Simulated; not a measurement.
# How much do the gradients of Ba2CoSi2O7 depend on the method?

Cell: a structure deposited in the COD, ions relaxed with PBE at fixed cell.

```xyz
24
Lattice="8.1709 0.0000 0.0000 0.0000 8.1709 0.0000 0.0000 0.0000 5.3374" Properties=species:S:1:pos:R:3 pbc="T T T"
Ba    2.7385    1.3470    0.0479
Ba    1.3470    5.4324    5.2895
Ba    5.4324    6.8239    0.0479
Ba    6.8239    2.7385    5.2895
Co    0.0000    0.0000    2.6687
Co    4.0854    4.0854    2.6687
Si    5.2105    1.1250    2.8869
Si    1.1250    2.9604    2.4505
Si    2.9604    7.0459    2.8869
Si    7.0459    5.2105    2.4505
O     4.0854    0.0000    3.4090
O     0.0000    4.0854    1.9284
O     6.5878    0.6363    3.6414
O     0.6363    1.5831    1.6960
O     1.5831    7.5346    3.6414
O     7.5346    6.5878    1.6960
O     2.5024    3.4491    1.6960
O     4.7218    2.5024    3.6414
O     5.6685    4.7218    1.6960
O     3.4491    5.6685    3.6414
O     5.2320    1.1466    1.2796
O     1.1466    2.9389    4.0578
O     2.9389    7.0243    1.2796
O     7.0243    5.2320    4.0578
```

Sites (sets of like atoms) are named by element and the number of their first atom in this list.

First run. Level of theory: DFT, PBE, plane waves and PAW, scalar-relativistic, collinear spin, 420 eV cutoff, Γ-centred 3×3×4 k-points, Fermi–Dirac smearing 0.02 eV. Start moments as typed (μB): 0 0 0 0 3 -3 0 0 0 0 0 0 0 0 0 0 0 0 0 0 0 0 0 0 by atom.

| site | atom | V_zz (10²¹ V/m²) | η | m (μB) |
| --- | --- | --- | --- | --- |
| Ba | 1 | -7.81 | 0.69 | 0.00 |
| Co | 5 | 6.56 | 0.00 | 2.36 |
| Si | 7 | 3.28 | 0.80 | 0.00 |
| O11 | 11 | 7.49 | 0.28 | 0.00 |
| O13 | 13 | 5.43 | 0.64 | 0.05 |
| O21 | 21 | 4.45 | 0.14 | 0.00 |

Second run. The same atoms and settings, except that a Hubbard term is added (U = 2.4 eV on Co d).

Q: What does the second run give?

A: 

```tsv
site	atom	V_zz	η	change of V_zz	m (μB)
Ba	1	-7.89	0.69	-0.08	0.00
Co	5	6.55	0.00	-0.01	2.44
Si	7	3.29	0.78	+0.01	0.00
O11	11	7.47	0.28	-0.02	0.00
O13	13	5.34	0.63	-0.09	0.04
O21	21	4.44	0.14	-0.01	0.00
```

The largest change of V_zz is on O13, from 5.43 to 5.34. In per cent, |V_zz| changes by +1 on Ba, 0 on Co, 0 on Si, -2 to 0 on O (all sites that start above 0.5).

With these PAW files V_zz is typically within 2 to 3 % of all-electron values, but misses above 10 % occur on Co. The magnetic order is the one that the run reached from its start moments, not necessarily the measured one.
For the first run: At this cell the principal stresses reach 5 GPa in size with PBE, which can matter for small gradients. Without spin–orbit coupling (the program notes it for Ba) the gradients can shift by some per cent, and by up to a factor of two, as the program warns.
For the second run: At this cell the PBE+U pressure is 5 GPa, so with PBE+U the cell would grow if it were relaxed. Without spin–orbit coupling (the program notes it for Ba) the gradients can shift by some per cent, and by up to a factor of two, as the program warns.

Run times: of two timed runs behind this (inputs of 24 atoms), the shorter took 51 s of wall time and the longer 2.8 min, on 4 threads of Arm Neoverse V2. Launch command: `dft run input.yaml --threads 4 --pin off --max-ram 8192MiB --backend cpu --events-out ev --progress --plain --runs-dir out`. The hosts were shared with other jobs. The program was a development build.
